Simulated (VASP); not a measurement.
**VASP 6.6.1 run: GaAs**

INCAR

```
NELM = 63
NELECT = 18.1
ENCUT = 520
IBRION = -1
SIGMA = 0.02
PREC = Accurate
ISIF = 2
LREAL = .FALSE.
LWAVE = .FALSE.
NSW = 0
LCHARG = .FALSE.
GGA = PE
LASPH = .TRUE.
NBANDS = 16
ISMEAR = -1
EDIFF = 0.0001
```

KPOINTS

```
KPOINTS created by Atomic Simulation Environment
0
Gamma
8 8 8
0 0 0
```

POSCAR

```
Ga As
 1.0000000000000000
     0.0410876768000000    2.8316764961000001    2.8316764961000001
     2.8316764961000001    0.0410876768000000    2.8316764961000001
     2.8316764961000001    2.8316764961000001    0.0410876768000000
 Ga  As
   1   1
Cartesian
  0.0056029329173430  0.0056029329173430  0.0056029329173430
  1.4205072343326572  1.4205072343326572  1.4205072343326570
```

The recommended PBE PAW datasets give the neutral cell 18 valence electrons.

Command

```
mpirun -np 1 vasp_std
```

Q: How does this run end, and what does it give?

A: It converged. Results: pressure 9.2 GPa; largest force 0.06 eV/Å.

OSZICAR

```
N       E                     dE             d eps       ncg     rms          rms(c)
DAV:   1     0.853306145162E+02    0.85331E+02   -0.89669E+03  2104   0.158E+03
DAV:   2    -0.122914085154E+01   -0.86560E+02   -0.82406E+02  2368   0.311E+02
DAV:   3    -0.777596623813E+01   -0.65468E+01   -0.65237E+01  2488   0.668E+01
DAV:   4    -0.787160210438E+01   -0.95636E-01   -0.95622E-01  2648   0.894E+00
DAV:   5    -0.787293291206E+01   -0.13308E-02   -0.13308E-02  2512   0.941E-01    0.305E+00
DAV:   6    -0.771183014912E+01    0.16110E+00   -0.21984E-01  3184   0.753E+00    0.185E+00
DAV:   7    -0.769000322121E+01    0.21827E-01   -0.65778E-02  2648   0.193E+00    0.568E-01
DAV:   8    -0.769032987405E+01   -0.32665E-03   -0.10247E-02  2520   0.115E+00    0.109E-01
DAV:   9    -0.769062346151E+01   -0.29359E-03   -0.83835E-04  2528   0.330E-01    0.476E-02
DAV:  10    -0.769068913795E+01   -0.65676E-04   -0.74698E-05  2016   0.115E-01
   1 F= -.76906891E+01 E0= -.76904618E+01  d E =-.454722E-03
```

Standard output (part)

```
POSCAR found type information on POSCAR GaAs
 POSCAR found :  2 types and       2 ions
 LDA part: xc-table for (Slater+PW92), standard interpolation
 POSCAR, INCAR and KPOINTS ok, starting setup
 WAVECAR not read
 entering main loop
 the old and the new charge density differ
    0.305E+00
```

The cell is charged and sits in a uniform background.

On sound settings PBE gives a gap of 0.57 eV on its mesh and a pressure of 4.8 GPa for the intended cell.

Run time: the VASP run behind this (2 atoms in its input) needed 39 s (wall time) on one MPI rank of Intel Xeon Platinum 8488C. The host was shared with other jobs.
